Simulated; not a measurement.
The calculation used DFT PBE, scalar-relativistic, plane waves, PAW. All cells share a 420 eV cutoff and Γ-centred k meshes spaced at most about 0.3 Å⁻¹ (about 0.25 or finer for metals, 2π included). No spin polarisation in the final relaxations.

These are static total energies at zero pressure.

Two relaxed structures of LaLuF2:

1. Space group P4/mmm (No. 123), tetragonal, a = 3.511 Å, c = 7.128 Å. La has 4 F at 2.48 Å, 4 La at 3.51 Å and 2 Lu at 3.56 Å; around Lu lie 4 F at 2.48 Å, 4 Lu at 3.51 Å and 2 La at 3.56 Å; F on its first site has 4 La at 2.48 Å; F on its second site has 4 Lu at 2.48 Å.

2. Space group P4/mmm (No. 123), tetragonal, a = 4.584 Å, c = 3.740 Å. La is surrounded by 8 F at 2.96 Å, 2 La at 3.74 Å and 8 Lu at 3.74 Å; Lu has 4 F at 2.29 Å, 2 Lu at 3.74 Å and 8 La at 3.74 Å; F has 2 Lu at 2.29 Å and 4 La at 2.96 Å.

Question: Which form is favoured at zero pressure, and by what margin per atom?

Answer: Cell 2 is lower, by 77 meV/atom. Cell 1 has space group P4/mmm (No. 123), 22.0 Å³/atom and no gap on its mesh; cell 2 has space group P4/mmm (No. 123), 19.6 Å³/atom and no gap. Counting F atoms around La and Lu (those within 1.25 times the shortest such distance or 1.15 times the sum of covalent radii), cell 1 has La 4, Lu 4 and cell 2 has La 8, Lu 4. The denser one is the lower, and pressure would at first widen the difference. Both come from invented guesses. A third cell relaxed alike, in P6_3/mmc, lies 0.37 eV/atom below the lower of the two.

Cells relaxed within their symmetry can be saddle points.

Run times: 3 of the runs behind this (PBE cell relaxation; inputs of 4 to 8 atoms) took 2.5 to 3.8 min of wall time each, on one thread of Intel Xeon at 2.7 GHz. Launch command: `dft run input.yaml --threads 1 --pin off --max-ram 2560MiB --backend cpu --events-out ev --progress --plain --runs-dir out`. The hosts were shared, and the program was a development build.
